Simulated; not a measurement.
The elements of this relaxed trial crystal are hidden behind letters.

```
lattice vectors (Å)
   3.4282    1.9793    2.1129
  -3.4282    1.9793    2.1129
   0.0000   -3.9586    2.1129
fractional positions
X 0.0000 0.0000 0.0000
Z 0.2864 0.1442 0.5719
Z 0.7136 0.8558 0.4281
Z 0.5719 0.2864 0.1442
Z 0.4281 0.7136 0.8558
Z 0.1442 0.5719 0.2864
Z 0.8558 0.4281 0.7136
```

The calculation used DFT PBE, scalar-relativistic, plane waves, PAW. Settings of the last relaxation (7-atom cell): 420 eV, 6×6×6 k points, Gaussian smearing of 0.10 eV, no spin polarisation.

| Quantity | Value |
| --- | --- |
| Space group | R-3 (No. 148) |
| Conventional cell | a = 6.856 Å, c = 6.339 Å |
| Volume per atom | 12.29 Å³ |
| Density | 7.88 g/cm³ |
| Formation energy | −0.11 eV/atom |
| Gap on the 6×6×6 mesh of the 7-atom cell | 0 eV (a metal) |

Energies are uncorrected and count from the elements' standard states at the same level.

Task: X is a p-block element of period 3 and Z is a d-block element of period 4. Which elements are they?

Result: X = Al, Z = Cu, so the formula is AlCu6. Density times volume gives a mean mass of 7.88 × 12.29/1.6605 = 58.3 u per atom, and this set has 58.3 u. Among the elements that the hints allow, noble gases aside, only these give it. Al is surrounded by 12 Cu at 2.59 Å; around Cu lie 10 Cu at 2.58–2.60 Å and 2 Al at 2.59 Å.

A later test with randomly moved atoms came back to the same energy, though modes that don't fit the test's cell weren't probed.

Timing: of two of the runs behind this (PBE cell relaxation; inputs of 7 atoms), the shorter needed 10 s of wall time and the longer 27 s, on one thread of Intel Xeon 6975P-C (Granite Rapids). Launch command: `dft run input.yaml --threads 1 --pin off --max-ram 2560MiB --backend cpu --events-out ev --progress --plain --runs-dir out`. The hosts were shared, so the times are rough. The program was a development build.
